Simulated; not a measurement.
**A trial form of Be4TeSe3**

Computed with DFT PBE, scalar-relativistic, plane waves, PAW. Cutoff 420 eV, Gaussian smearing, Γ-centred meshes. Cell and atoms relax first on a coarse mesh, the cell is then made exact in the group found at 0.06 to 0.08 Å, and last on a converged mesh; the steps can't lower the symmetry of their start. No spin polarisation.

This trial cell of Be4TeSe3 was written down by chemical analogy (Pmn2_1, No. 31). Its size is a guess.

```
CELL_PARAMETERS angstrom
7.38000 0.00000 0.00000
0.00000 6.39000 0.00000
0.00000 0.00000 6.01000
ATOMIC_POSITIONS crystal
Be 0.50000 0.83300 0.37500
Be 0.75000 0.66700 0.87500
Be 0.25000 0.66700 0.87500
Be 0.00000 0.83300 0.37500
Be 0.50000 0.16700 0.87500
Be 0.25000 0.33300 0.37500
Be 0.00000 0.16700 0.87500
Be 0.75000 0.33300 0.37500
Te 0.00000 0.83300 0.00000
Te 0.50000 0.16700 0.50000
Se 0.50000 0.83300 0.00000
Se 0.75000 0.66700 0.50000
Se 0.25000 0.66700 0.50000
Se 0.25000 0.33300 0.00000
Se 0.00000 0.16700 0.50000
Se 0.75000 0.33300 0.00000
```

Formation energies are uncorrected and refer to the elements' standard structures at the same level.

**Question.** What does it relax into?

**Answer.** The symmetry stays Pmn2_1 (No. 31). The volume per atom grows by 5.2 %, from 17.7 to 18.6 Å³. The shortest distance goes from 2.25 Å (Be–Se and Be–Te) to 2.24 Å (Be–Se). Conventional cell: a = 7.476 Å, b = 6.471 Å, c = 6.162 Å. Be on a site of symmetry m is surrounded by 3 Se at 2.26 Å and 1 Te at 2.42 Å; Be on a site of symmetry 1 is surrounded by 3 Se at 2.24–2.26 Å and 1 Te at 2.42 Å; Be on a second site of symmetry m is surrounded by 3 Se at 2.26–2.27 Å and 1 Te at 2.43 Å; around Te lie 4 Be at 2.42–2.43 Å; Se on a site of symmetry m has 4 Be at 2.24–2.26 Å; 1 more site not described.

```yaml
crystal:
  lattice:
    - [7.47594, 0.00000, 0.00000]
    - [0.00000, 6.47098, 0.00000]
    - [0.00000, 0.00000, 6.16215]
  atoms:
    - { symbol: Be, position: [0.50000, 0.81198, 0.36710] }
    - { symbol: Be, position: [0.73738, 0.65788, 0.86767] }
    - { symbol: Be, position: [0.26262, 0.65788, 0.86767] }
    - { symbol: Be, position: [0.00000, 0.83847, 0.39520] }
    - { symbol: Be, position: [0.50000, 0.16153, 0.89520] }
    - { symbol: Be, position: [0.23738, 0.34212, 0.36767] }
    - { symbol: Be, position: [0.00000, 0.18802, 0.86710] }
    - { symbol: Be, position: [0.76262, 0.34212, 0.36767] }
    - { symbol: Te, position: [0.00000, 0.83558, 0.00072] }
    - { symbol: Te, position: [0.50000, 0.16442, 0.50072] }
    - { symbol: Se, position: [0.50000, 0.82620, 0.00047] }
    - { symbol: Se, position: [0.75107, 0.66479, 0.50058] }
    - { symbol: Se, position: [0.24893, 0.66479, 0.50058] }
    - { symbol: Se, position: [0.25107, 0.33521, 0.00058] }
    - { symbol: Se, position: [0.00000, 0.17380, 0.50047] }
    - { symbol: Se, position: [0.74893, 0.33521, 0.00058] }
```

**Question.** How does it come out in energy, and is it a metal?

**Answer.** The energy over the elements is −0.661 eV/atom and the gap on the 4×4×4 mesh of the 16-atom cell is 2.90 eV.

It lies below the elements, which doesn't yet make it stable against other compounds or structures.

The last run used Gaussian smearing of 0.02 eV. Spin–orbit coupling, which can matter for Te, is left out. Kohn–Sham gaps at this level usually fall short of measured ones. The missing spin–orbit coupling can work the other way here. The reference forms of Se and Te are held partly by dispersion forces, which this level lacks. A later test with randomly moved atoms came back to the same energy, though modes that don't fit the test's cell weren't probed.

Timing: of two of the runs behind this (PBE cell relaxation; inputs of 16 atoms), the shorter needed 43 s of wall time and the longer 4.6 min, on one thread of Intel Xeon Platinum 8488C (Sapphire Rapids). Launch command: `dft run input.yaml --threads 1 --pin off --max-ram 2560MiB --backend cpu --events-out ev --progress --plain --runs-dir out`. The hosts were shared with other jobs. The program was a development build.
